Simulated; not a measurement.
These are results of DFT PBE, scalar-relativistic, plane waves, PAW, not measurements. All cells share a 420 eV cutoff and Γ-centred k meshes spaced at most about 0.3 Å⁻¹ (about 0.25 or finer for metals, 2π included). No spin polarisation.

These are static total energies at zero pressure.

**Question.** Order these relaxed structures of Ca3TlRh by energy, lowest first, with the energy over the lowest of them.
A.

```
CELL_PARAMETERS angstrom
8.26095 0.00000 0.00000
-4.13048 7.15420 0.00000
0.00000 0.00000 5.02432
ATOMIC_POSITIONS crystal
Ca 0.36167 0.27225 0.75000
Ca 0.91058 0.63833 0.75000
Ca 0.72775 0.08942 0.75000
Ca 0.63833 0.72775 0.25000
Ca 0.08942 0.36167 0.25000
Ca 0.27225 0.91058 0.25000
Tl 0.66667 0.33333 0.25000
Tl 0.33333 0.66667 0.75000
Rh 0.00000 0.00000 0.50000
Rh 0.00000 0.00000 0.00000
```

B.

```
CELL_PARAMETERS angstrom
-2.74706 2.74706 5.21039
2.74706 -2.74706 5.21039
2.74706 2.74706 -5.21039
ATOMIC_POSITIONS crystal
Ca 0.95914 0.45914 0.50000
Ca 0.45914 0.95914 0.50000
Ca 0.69747 0.69747 0.00000
Tl 0.16627 0.16627 0.00000
Rh 0.42590 0.42590 0.00000
```

**Answer.** A (0 meV/atom), B (111 meV/atom). Forms: A P6_3/m; B I4mm. Counting all near atoms (those within 1.25 times the shortest distance at each site; a plus sign parts nearer from farther groups; a slash parts the counts of unlike sites): A has Ca 2+7, Tl 9, Rh 2+6; B has Ca 1/2, Tl 1, Rh 6. Origin: A, invented, then shaken at random and relaxed again; B, invented.

Spin–orbit coupling, which can matter for Tl, is left out. Cells relaxed within their symmetry can be saddle points. Some types were kept out of the candidates beforehand, so the set may lack a known form.
